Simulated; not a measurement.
# Si3N: from a trial structure to a relaxed crystal

Theory: DFT PBE, scalar-relativistic, plane waves, PAW. Cutoff 420 eV, Γ-centred k mesh, Gaussian smearing, no spin polarisation in the final step.

Si3N was placed on the Li3N structure type (P6/mmm, No. 191), with Si in place of Li, at a guessed volume.

```
CELL_PARAMETERS angstrom
3.89803 0.00000 0.00000
-1.94901 3.37579 0.00000
0.00000 0.00000 4.11396
ATOMIC_POSITIONS crystal
Si 0.00000 0.00000 0.50000
Si 0.33333 0.66667 0.00000
Si 0.66667 0.33333 0.00000
N 0.00000 0.00000 0.00000
```

Cell and atoms relax at zero pressure; the relaxation can't lower the symmetry of the start. After a coarse first stage the cell is made exact in the group found at 0.06 Å.

Energies over the elements count from the elements' standard structures at the same level (N₂ as a molecule), with no empirical corrections.

(1) What does it relax into?

(2) What are its volume, energy, density and gap?

## Answers

(1) It keeps P6/mmm (No. 191), but not the shape of the type it started on. Conventional cell: a = 4.583 Å, c = 3.381 Å. Si on Wyckoff site b (1 atom of the primitive cell) is coordinated by 2 N at 1.69 Å; Si on Wyckoff site c (2 atoms of the primitive cell) has 3 N at 2.65 Å, 3 Si at 2.65 Å, 6 Si at 3.14 Å and 2 Si at 3.38 Å; N has 2 Si at 1.69 Å.

```xyz
4
Lattice="4.5826 0.0000 0.0000 -2.2913 3.9687 0.0000 0.0000 0.0000 3.3813" Properties=species:S:1:pos:R:3 pbc="T T T"
Si    0.0000    0.0000    1.6907
Si    0.0000    2.6458    0.0000
Si    2.2913    1.3229    0.0000
N     0.0000    0.0000    0.0000
```

(2) The volume per atom is 15.4 Å³, the density is 2.7 g/cm³ and the energy over the elements is 1.03 eV/atom. The gap on the 12×12×14 mesh is 0 eV (a metal).

The final run used a 12×12×14 mesh on its 4-atom cell and 0.10 eV smearing. The k mesh leaves about 4 meV/atom of noise in metals. No dispersion correction is applied, so the spacing between layers, chains or molecules is poorly fixed, and with it the volume and density. A structure relaxed within its symmetry needn't be a true minimum.

Cost: 4 runs of about 0.93 core-minutes in all, on Intel Xeon Platinum 8375C (Ice Lake) (shared hosts).